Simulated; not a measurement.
# Calculated ¹⁸¹Ta nuclear quadrupole resonance for Ta2C under strain

Cell: an entry of the Crystallography Open Database (COD), relaxed with PBE at fixed cell and then changed (z stretched by 3 %, ions relaxed).

```
Ta C
1.0
     3.10590    0.00000    0.00000
    -1.55295    2.68979    0.00000
     0.00000    0.00000    5.09479
Ta C
2 1
Direct
  0.33333 0.66667 0.25112
  0.66667 0.33333 0.74888
  0.00000 0.00000 0.00000
```

Atoms are numbered from 1 in the order listed; like atoms form one site, named after its first atom.

Method: Kohn–Sham DFT, PBE, plane waves and PAW, scalar-relativistic, 420 eV cutoff, Γ-centred 17×17×10 k-points, Fermi–Dirac smearing 0.05 eV.

¹⁸¹Ta: I = 7/2, Q = 3170 mb (year-2017 value). Static lattice, zero field.

Problem. The simulated lines lie at 24.0, 48.1, 72.1 MHz. What are |C_Q|, η and |V_zz| at Ta?

Solution. For I = 7/2 and η = 0 the lines are |C_Q|/14 times 1, 2 and 3; η shifts the lowest up most. Here |C_Q| = 336 MHz, η = 0.00 and |V_zz| = 4.39 × 10²¹ V/m². The calculation gives V_zz negative; the lines don't show the sign. The site has 3 C at 2.20 Å.

An axis of threefold or higher order runs through Ta, so V_zz lies along it and η is zero.

The run finds no gap above 0.1 eV (a metal, or nearly one), so the gradients can move by 10 % or more with the k-mesh. Without spin–orbit coupling the gradients at and beside Ta can be off by some per cent, at some sites by more. With these PAW files V_zz is typically within 2 to 3 % of all-electron values, but misses above 10 % occur on Ta.

The relaxation (3 steps) took 40 s of wall time (39 s of CPU time) and 0.62 GiB at its peak, on 1 thread of Intel Xeon Platinum 8259CL CPU @ 2.50GHz (Skylake/Cascade Lake) (x86_64; 16 cores open to the job, memory cap 3.0 GiB, no GPU), a shared host with a load of 0.7 a core.
